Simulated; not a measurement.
## CoSi$_{2}$Ni: relaxed-ion elastic tensor

Level of theory: DFT PBE, scalar-relativistic, plane waves, PAW. Cutoff 420 eV, 12×8×8 k-points (Γ-centred), Fermi-Dirac smearing of 0.15 eV. No spin polarisation.

Equilibrium structure at this level:
```xyz
8
Lattice="3.1360 0.0000 0.0000 0.0000 5.8223 0.0000 0.0000 0.0000 5.2495" Properties=species:S:1:pos:R:3 pbc="T T T"
Co    1.5680    5.4922    5.2165
Co    1.5680    0.3301    2.5917
Si    0.0000    4.8182    3.5955
Si    1.5680    1.8277    4.2916
Si    0.0000    1.0041    0.9708
Si    1.5680    3.9946    1.6669
Ni    0.0000    2.5817    2.6449
Ni    0.0000    3.2406    0.0202
```

The cell was found from a structure generator's guess, not taken from experiment. In a metal, frequencies and elastic constants depend on the k mesh and the smearing, soft modes and shear constants most.

Problem. Give the relaxed-ion elastic constants (GPa, Voigt order xx yy zz yz xz xy, on the Cartesian axes of the cell above).

Solution.
C11 = 182.0, C12 = 144.5, C13 = 176.3, C22 = 287.0, C23 = 107.3, C33 = 313.6, C44 = 138.8, C55 = 139.5, C66 = 118.9 GPa; the others vanish.

Problem. Is the crystal stable against homogeneous strain?

Solution. Yes: the least eigenvalue of the tensor is 40.5 GPa.

Problem. And the moduli of a polycrystal (Hill averages)?

Solution. B = 178 GPa, G = 82 GPa, E = 213 GPa, ν = 0.30.

Timing: the PBE elastic-constant run behind this (8 atoms in its input) needed 11 min (wall time) on 4 threads of AMD EPYC 9B45 (Zen 5), with a peak memory of 1.5 GiB. Command: `dft run input.yaml --threads 4 --pin off --max-ram 8192MiB --backend cpu --events-out ev --progress --plain --runs-dir out`. The host was shared, and the program was a development build.
